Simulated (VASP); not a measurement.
# Bi₂Te₃, vacuum levels of a slab or layer: which settings are enough?

Bi₂Te₃, sheet, 5 atoms in the cell. RPBE; PAW potentials Te, Bi_d (PBE set). VASP 6.6.1.

Wanted: face levels within 0.03 eV; gap on the mesh within 0.02 eV; energy within 2 meV/atom.

In-plane mesh in multiples of three: yes; Dipole correction: yes; Starting cell: layer relaxed first with the same functional.

Face levels: vacuum level at each face, counted from the middle of the gap.

POSCAR of the starting run:
```
Bi2Te3
1.0
    4.4830081570      0.0000000000      0.0000000000
    2.2415040785      3.8823989493      0.0000000000
    0.0000000000      0.0000000000     22.6007424208
Te Bi
3 2
Direct
    0.0000000000      0.0000000000      0.5000000000
    0.3333333333      0.3333333333      0.6681524943
    0.6666666667      0.6666666667      0.3318475057
    0.3333333333      0.3333333333      0.4079242850
    0.6666666667      0.6666666667      0.5920757150
```

The series start from vacuum (Å): 15; correction: LDIPOL, IDIPOL 3, DIPOL, AMIN 0.01; k spacing (1/Å): 0.25; Cutoff ENCUT (eV): 320; SCF threshold EDIFF (eV): 1e-6; PREC: Accurate; ALGO: Normal. Each series keeps the choices made before it, and each single choice may use up half of a tolerance.

## Vacuum (Å)

| Vacuum (Å) | Face levels, largest deviation (eV) | Gap on the mesh (eV) | Energy less reference (meV/atom) | SCF iterations | Time (s) |
|---|---|---|---|---|---|
| 9 | 0.011 | 0.943 | -0.5 | 18 | 19 |
| 12 | 0.011 | 0.943 | -0.3 | 21 | 26 |
| 15 | 0.005 | 0.943 | -0.2 | 14 | 21 |
| 25 (reference) | 0.000 | 0.943 | 0.0 | 19 | 38 |

Chosen: 9, the loosest value from which every tighter one stays within half of the tolerance.

## k spacing (1/Å)

| k spacing (1/Å) | Face levels, largest deviation (eV) | Gap on the mesh (eV) | Energy less reference (meV/atom) | SCF iterations |
|---|---|---|---|---|
| 0.55 | 0.117 | 1.217 | 1.6 | 18 |
| 0.35 | 0.007 | 0.978 | 1.9 | 18 |
| 0.25 | 0.004 | 0.943 | 0.7 | 18 |
| 0.13 (reference) | 0.000 | 0.948 | 0.0 | 18 |

Chosen: 0.25.

## Cutoff ENCUT (eV)

| Cutoff ENCUT (eV) | Face levels, largest deviation (eV) | Gap on the mesh (eV) | Energy less reference (meV/atom) | SCF iterations |
|---|---|---|---|---|
| 240 | 0.000 | 0.942 | 2.9 | 18 |
| 280 | 0.000 | 0.942 | 1.6 | 18 |
| 320 | 0.000 | 0.943 | 1.5 | 18 |
| 440 (reference) | 0.000 | 0.943 | 0.0 | 18 |

Chosen: 440; the next looser run is off by more than half of the tolerance, so convergence isn't shown beyond this value.

## SCF threshold EDIFF (eV)

| SCF threshold EDIFF (eV) | Face levels, largest deviation (eV) | Gap on the mesh (eV) | Energy less reference (meV/atom) | SCF iterations | Time (s) |
|---|---|---|---|---|---|
| 0.0001 | 0.018 | 0.942 | 0.0 | 11 | 32 |
| 1e-5 | 0.009 | 0.943 | 0.0 | 14 | 34 |
| 1e-6 | 0.000 | 0.943 | 0.0 | 18 | 48 |
| 1e-7 (reference) | 0.000 | 0.943 | 0.0 | 19 | 44 |

Chosen: 1e-5.

## PREC

| PREC | Face levels, largest deviation (eV) | Gap on the mesh (eV) | Energy less reference (meV/atom) | SCF iterations | Time (s) |
|---|---|---|---|---|---|
| Accurate | 0.000 | 0.943 | 0.0 | 14 | 34 |
| Normal | 0.000 | 0.943 | -0.1 | 14 | 18 |

Chosen: Normal, the fastest of those that stay within half of the tolerance.

## ALGO

| ALGO | Face levels, largest deviation (eV) | Gap on the mesh (eV) | Energy less reference (meV/atom) | SCF iterations | Time (s) |
|---|---|---|---|---|---|
| Normal | 0.000 | 0.943 | 0.0 | 14 | 18 |
| Fast | 0.004 | 0.944 | 0.0 | 13 | 20 |
| All | 0.010 | 0.944 | 0.0 | 17 | 25 |

Chosen: Normal; no other choice that stays within half of the tolerance saves 30 % of the time.

## All choices together

| Input | Face levels, largest deviation (eV) | Gap on the mesh (eV) | Energy less reference (meV/atom) |
|---|---|---|---|
| program defaults, no dipole correction of the potential, 7 A of vacuum, k spacing 0.5 1/A (naive) | 0.025 | 1.028 | 1.1 |
| chosen settings | 0.006 | 0.943 | 0.2 |
| reference settings throughout | 0.000 | 0.948 | 0.0 |

The chosen settings stay within the tolerance of the reference run, but the reference itself isn't shown to be converged in: Cutoff ENCUT (eV).

Values of the reference run: Face levels: 4.965, 4.965 eV.

## The input

INCAR:
```
SYSTEM = Bi2Te3
PREC     = Normal         ! precision mode
ENCUT    = 440            ! plane-wave cutoff, eV
EDIFF    = 1E-5           ! SCF threshold, eV
ISMEAR   = 0              ! smearing method
SIGMA    = 0.05           ! smearing width, eV
LREAL    = .False.        ! projectors in reciprocal space
LASPH    = .True.         ! aspherical terms in the spheres
ALGO     = Normal         ! electronic algorithm
NELM     = 120            ! most SCF steps
LWAVE    = .False.        ! write WAVECAR
LCHARG   = .False.        ! write CHGCAR
GGA      = RP             ! functional
KPAR     = 4            
LVHAR    = .True.       
LVACPOTAV= .True.       
LDIPOL   = .True.       
IDIPOL   = 3            
DIPOL    = 0.5 0.5 0.5  
AMIN     = 0.01          
```

KPOINTS:
```
Automatic mesh
0
Gamma
  9 9 1
  0 0 0
```

POSCAR:
```
Bi2Te3
1.0
    4.4830081570      0.0000000000      0.0000000000
    2.2415040785      3.8823989493      0.0000000000
    0.0000000000      0.0000000000     16.6007424208
Te Bi
3 2
Direct
    0.0000000000      0.0000000000      0.5000000000
    0.3333333333      0.3333333333      0.7289277861
    0.6666666667      0.6666666667      0.2710722139
    0.3333333333      0.3333333333      0.3746453945
    0.6666666667      0.6666666667      0.6253546055
```

Commands:
```
cat potpaw_PBE.64/Te/POTCAR potpaw_PBE.64/Bi_d/POTCAR > POTCAR
mpirun -np 4 vasp_std > vasp.out
```

Limits: Spin-orbit coupling, left out here, moves the band edges of Bi compounds by some tenths of an eV; band edges are those on the mesh, and even and odd meshes hold different points.

The chosen input took VASP 6.6.1 18 s on 4 cores (Intel Xeon Platinum 8488C (Sapphire Rapids)), a shared host.

## An input that fails: vacuum of 2 to 3 Å, thinner than a layer of the crystal

What the run shows: the program warns: no field-free region found.

Vacuum (Å): 15 becomes 2.5.

Changes against the starting input:
```
(POSCAR)
-    0.0000000000      0.0000000000     22.6007424208
+    0.0000000000      0.0000000000     10.1007424208
-    0.3333333333      0.3333333333      0.6681524943
-    0.6666666667      0.6666666667      0.3318475057
-    0.3333333333      0.3333333333      0.4079242850
-    0.6666666667      0.6666666667      0.5920757150
+    0.3333333333      0.3333333333      0.8762467205
+    0.6666666667      0.6666666667      0.1237532795
+    0.3333333333      0.3333333333      0.2939775681
+    0.6666666667      0.6666666667      0.7060224319
```
